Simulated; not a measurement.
input.yaml

```yaml
crystal:
  lattice:
    - [2.3097714964, 0.0, 0.0]
    - [0.0, 2.3097714964, 0.0]
    - [0.0, 0.0, 4.1515091017]
  atoms:
    - { symbol: Cr, position: [1.0, 0.0, 0.0], spin: 1.5, spin_axis: [0, 0, 1] }
    - { symbol: Cr, position: [0.5, 0.5, 0.5], spin: -1.5, spin_axis: [0, 0, 1] }
hamiltonian:
  xc: lda
  pseudopotentials:
    kind: paw_fr
    paw:
      Cr: "pseudopotentials/Cr.paw"
basis:
  ecutwfc: 420
  fft_grid_basis: typed
kpoints:
  mp_grid: { grid: [13, 13, 8], shift: [0, 0, 0] }
magnetization:
  noncollinear: true
  spin_orbit: true
scf:
  occupations: { method: fermi_dirac, width: 0.05 }
output:
  write_density: true
  write_potential: true
  elf: true
  volumetric_format: npy
```

Output

```
Warning: the record states the generating functional pbe (its physics header spells it `PBE`), which answers neither for hamiltonian.xc's functional nor for the lda family's — results may be inconsistent (PPs are generated against a specific XC)
Engine: dft, aarch64-unknown-linux-gnu
Pseudopotentials: kind: paw_fr
Pseudopotential: Cr, paw_fr, valence charge 14, recommended cutoff 420 eV (normal) 
Functional definition: SPW92
  exchange = slater_x
  correlation = pw_c
Crystal: 2 atoms, lattice volume = 22.148 Å³
Basis set: ecut = 420 eV, 417 PW (Γ)
Bands: 36, of which v1, the nominal top of the filled ones, is band 28 counted from 1 (27 counted from 0)
Symmetry: 16 space group operations + 16 with time reversal
Magnetic group: BNS 128.410 (UNI 1070), of the structure as read, at distance tolerance 2.8e-5 Å
k-points: 140 of 1352
Projection manifold: j_resolved (fully-relativistic pseudo-atomic orbitals)
Non-local potential: Cr, projectors of the file, l = 0: 3, l = 1: 4, l = 2: 6, l = 3: 2
PAW form: soft (Blöchl's): semilocal exchange-correlation on the pseudo side does not see the compensation charge
PAW frozen core: Cr, regenerated for the run's functional, and the local potential with it (the file was generated under x = pbe(κ = 0.804, μ = 0.2195149727645171), c = pbe(β = 0.06672455060314922))
PAW one-centre angular grid: Cr, 590 points (default); XC on 64 Gauss nodes
Initial density: superposition of atomic densities (chi_scale 0.1, normalization cell)
Starting moments: Σ|m| = 3 μB on 2 of 2 sites
Initial wavefunctions: pseudopotential atomic-orbital guess
Functional: x = slater, c = lda
SCF iter   1: F=—  HF=-6648.482237 eV  |F-HF|=—  |Δ(HF+E_count)|=         —  Δρ=2.43e-1  dr2=1.04e1  dr2_m=2.33e0  ethr=3.10e-3  |M|=1.34e-17 ∫|m|=9.89e-1 μB  |m|>n=0.0e0 m-floor=0.0e0 τ_xc=0.0e0  β_m=0.30  ⟨swp⟩=6.2  Hψ=22687  notcnv=0
SCF iter   2: F=—  HF=-6646.421225 eV  |F-HF|=—  |Δ(HF+E_count)|=    2.06e0  Δρ=1.54e-1  dr2=3.10e0  dr2_m=1.20e0  ethr=3.10e-3  |M|=6.92e-17 ∫|m|=9.26e-1 μB  |m|>n=0.0e0 m-floor=0.0e0 τ_xc=1.3e-20  β_m=0.30  ⟨swp⟩=2.4  Hψ=10779  notcnv=0  defer=68
SCF iter   3: F=—  HF=-6645.648687 eV  |F-HF|=—  |Δ(HF+E_count)|=   7.73e-1  Δρ=1.04e-1  dr2=7.09e-2  dr2_m=5.50e-1  ethr=3.10e-3  |M|=2.05e-17 ∫|m|=9.37e-1 μB  |m|>n=0.0e0 m-floor=0.0e0 τ_xc=1.9e-20  β_m=0.30  ⟨swp⟩=2.7  Hψ=10276  notcnv=0  defer=68
SCF iter   4: F=—  HF=-6645.657019 eV  |F-HF|=—  |Δ(HF+E_count)|=   8.33e-3  Δρ=9.14e-2  dr2=4.37e-2  dr2_m=4.24e-1  ethr=2.53e-4  |M|=7.17e-17 ∫|m|=7.61e-1 μB  |m|>n=0.0e0 m-floor=0.0e0 τ_xc=2.2e-20  β_m=0.30  ⟨swp⟩=3.1  Hψ=11324  notcnv=0  defer=30
SCF iter   5: F=—  HF=-6645.687485 eV  |F-HF|=—  |Δ(HF+E_count)|=   3.05e-2  Δρ=7.42e-2  dr2=1.14e-3  dr2_m=2.80e-1  ethr=1.56e-4  |M|=3.52e-17 ∫|m|=6.58e-1 μB  |m|>n=0.0e0 m-floor=0.0e0 τ_xc=2.0e-20  β_m=0.30  ⟨swp⟩=3.5  Hψ=10221  notcnv=0  defer=30
SCF iter   6: F=—  HF=-6645.720936 eV  |F-HF|=—  |Δ(HF+E_count)|=   3.35e-2  Δρ=6.27e-2  dr2=2.92e-4  dr2_m=1.99e-1  ethr=4.08e-6  |M|=4.87e-17 ∫|m|=5.53e-1 μB  |m|>n=0.0e0 m-floor=0.0e0 τ_xc=1.9e-20  β_m=0.30  ⟨swp⟩=2.5  Hψ=10007  notcnv=0  defer=30
SCF iter   7: F=—  HF=-6645.743991 eV  |F-HF|=—  |Δ(HF+E_count)|=   2.31e-2  Δρ=5.27e-2  dr2=8.87e-5  dr2_m=1.41e-1  ethr=1.04e-6  |M|=4.93e-17 ∫|m|=4.66e-1 μB  |m|>n=0.0e0 m-floor=0.0e0 τ_xc=1.7e-20  β_m=0.30  ⟨swp⟩=2.7  Hψ=10471  notcnv=0  defer=30
...
SCF 1 converged in 17 iterations: F = -6645.796874 eV  dr2 = 1.78e-12
SCF converged after 17 iterations
Magnetization: |M| = 0.0000 μB,  M = (-0.0000, +0.0000, -0.0000) μB
Absolute magnetization: 0.0000 μB (∫|m|, with the PAW one-centre terms)
  site 0: m = (+0.0000, +0.0000, +0.0000) μB, |m| = 0.0000 μB  (R = 0.95 Å)
  site 1: m = (+0.0000, -0.0000, -0.0000) μB, |m| = 0.0000 μB  (R = 0.95 Å)
Free energy (F): -6645.796874 eV
Harris-Foulkes:  -6645.796874 eV  (|F-HF|=5.46e-12)
Internal energy: -6645.777669 eV  (E = F + TS)
E sigma→0 (E₀):  -6645.787271 eV
Entropy (-TS):   -0.019206 eV (-9.603 meV/atom)
Fermi energy:    20.106773 eV
--- Per-component energies (eV) ---
  E_band       = -264.735710
  E_kinetic    = 691.420026
  E_local      = -2308.173879  (includes V_loc(G=0)·N_el)
  E_nonlocal   = 168.567692
  E_hartree    = 1012.471130
  E_xc         = -279.401448
  E_vxc        = -358.444667  (∫ρ·V_xc dr)
  E_paw        = -2283.569688  (= ΣΔE_a)
  E_vpaw       = -483.047890  (= ΣTr[D̂ρ^β])
  E_aug_tail   = 0.000698  (compensation charges beyond the density's cutoff)
  E_ewald      = -3647.825170
  E_core_change = 0.732970  (= ΣΔE_core)
  E_smearing   = -0.019206  (= −TS)
  E_closure    = 0.000000  (closes the sum)
  Σ components = -6645.796874   (vs F -6645.796874, Δ=0.00e0)
--- Band table (eV; the first three rows and the last of 140) ---
  k-point 0: bands = ["-51.1465", "-51.1465", "-50.9759", "-50.9759", "-23.4061", "-23.4061", "-22.8667", "-22.8667", "-22.2733", "-22.2733", "-21.8592", "-21.8592", "-21.8390", "-21.8390", "-21.6847", "-21.6847", "12.1168", "12.1168", "15.3478", "15.3478", "16.3277", "16.3277", "17.7598", "17.7598", "19.3403", "19.3403", "20.2868", "20.2868", "20.3223", "20.3223", "20.4940", "20.4940", "22.3756", "22.3756", "22.6559", "22.6559"]
  k-point 1: bands = ["-51.1401", "-51.1401", "-50.9825", "-50.9825", "-23.3830", "-23.3830", "-22.8839", "-22.8839", "-22.2613", "-22.2613", "-21.8795", "-21.8795", "-21.8332", "-21.8332", "-21.6906", "-21.6906", "12.2808", "12.2808", "15.3581", "15.3581", "16.3765", "16.3765", "17.6984", "17.6984", "19.2379", "19.2379", "20.0769", "20.0769", "20.3617", "20.3617", "20.3979", "20.3979", "22.3907", "22.3907", "22.5455", "22.5455"]
  k-point 2: bands = ["-51.1218", "-51.1218", "-51.0012", "-51.0012", "-23.3178", "-23.3178", "-22.9347", "-22.9347", "-22.2258", "-22.2258", "-21.9350", "-21.9350", "-21.8166", "-21.8166", "-21.7075", "-21.7075", "12.7555", "12.7555", "15.3182", "15.3182", "16.5175", "16.5175", "17.5273", "17.5273", "18.9653", "18.9653", "19.2029", "19.2029", "20.5812", "20.5812", "20.6190", "20.6190", "22.2431", "22.2431", "22.2864", "22.2864"]
  k-point 139: bands = ["-50.6956", "-50.6956", "-50.6956", "-50.6956", "-23.6208", "-23.6208", "-23.6208", "-23.6208", "-22.7456", "-22.7456", "-22.7456", "-22.7456", "-22.2552", "-22.2552", "-22.2552", "-22.2552", "15.7760", "15.7760", "15.7760", "15.7760", "18.1309", "18.1309", "18.1309", "18.1309", "18.2375", "18.2375", "18.2375", "18.2375", "20.8866", "20.8866", "20.8866", "20.8866", "23.8470", "23.8470", "23.8470", "23.8470"]
```

Cost: the run behind this (2 atoms in its input) took 30 s (wall time) on 2 threads of Arm Neoverse V2. The host was shared with other jobs. The program was a development build.
